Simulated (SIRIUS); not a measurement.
TePd:

```xyz
2
Lattice="0.0000 3.3106 3.3106 3.3106 0.0000 3.3106 3.3106 3.3106 0.0000" Properties=species:S:1:pos:R:3 pbc="T T T"
Pd    0.0000    0.0000    0.0000
Te    1.6553    1.6553    1.6553
```

Measurements of this composition are mostly on another form, of space group No. 194.

- Program: SIRIUS 7.12.0
- Task: single point
- Functional: PBE
- Potentials or basis: all-electron FP-LAPW
- Cutoff: 163 eV
- Basis: apw+lo standard
- k mesh: 7 × 7 × 7
- Occupations: fermi-dirac, width 0.05 eV
- Spin: no spin polarisation

On this cell: largest force zero by symmetry; band gap on the k mesh none (metal or under the smearing width).

The same run follows on a disturbed copy (atoms moved at random):

```
Pd Te
1.0
     0.00000    3.31060    3.31060
     3.31060    0.00000    3.31060
     3.31060    3.31060    0.00000
Pd Te
1 1
Direct
  0.00225 0.99972 0.00133
  0.24334 0.24274 0.26456
```

Problem. What changes?

Solution. The energy (extrapolated to zero smearing) moves by +1.1 meV/atom; largest force 0.091 eV/Å; band gap on the k mesh none (metal or under the smearing width).

Forces on the atoms (eV/Å):
```
Pd   0.035  0.027 -0.079
Te  -0.034 -0.026  0.077
```

Cost: of two timed runs behind this (PBE single point; inputs of 2 atoms), the shorter took 71 s of wall time and the longer 4.9 min, on one thread of Arm Neoverse V2. The hosts were shared with other jobs, which can slow a run.
